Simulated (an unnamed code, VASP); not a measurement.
**SiS2: VASP beside the unnamed code**

```
Si S
1.0
     3.52876    0.00000    0.00000
    -1.76438    3.05599    0.00000
     0.00000    0.00000   29.86610
Si S
1 2
Direct
  0.00000 0.00000 0.28669
  0.00000 0.00000 0.35138
  0.66667 0.33333 0.24740
```

Change from the starting cell: species swapped into a sheet of the AlSe2 type.

Alike in both runs: functional PBE; k mesh 6 × 6 × 1; occupations gaussian, width 0.1 eV; no spin polarisation.

The unnamed code relaxed the structure, and its values are those at the end. VASP's run is a single point on that final structure, the one shown.

```csv
,VASP,unnamed code
version,VASP 6.6.1,unnamed code
potentials or method,"VASP PAW PBE potentials, release 64 (Si, S)","scalar-relativistic, plane waves, PAW"
plane-wave cutoff (eV),520,420
valence electrons in the cell,16,16
```

The unnamed code gave:

| Item | Value |
| --- | --- |
| gap on the k mesh at the Fermi level (eV) | 0.13 |
| least direct gap on the mesh (eV) | 0.13 |
| rms of the force components (eV/Å) | 0.001 |

Q: Estimate VASP's values.

A: gap on the k mesh at the Fermi level (eV): 0.12; least direct gap on the mesh (eV): 0.12; rms of the force components (eV/Å): 0.022.

The unnamed code warned: «slab_cell_height_set».

Time and hardware:

- unnamed code: 31 s of wall time on 1 thread of an Arm Neoverse V1, started by `dft run input.yaml --threads 1 --pin off --max-ram 2048MiB --backend cpu --events-out ev --progress --plain --runs-dir out`.

Each run was timed once on a shared host, so it is rough. The unnamed code's time covers its whole relaxation, of 8 steps. The unnamed code was a development build.
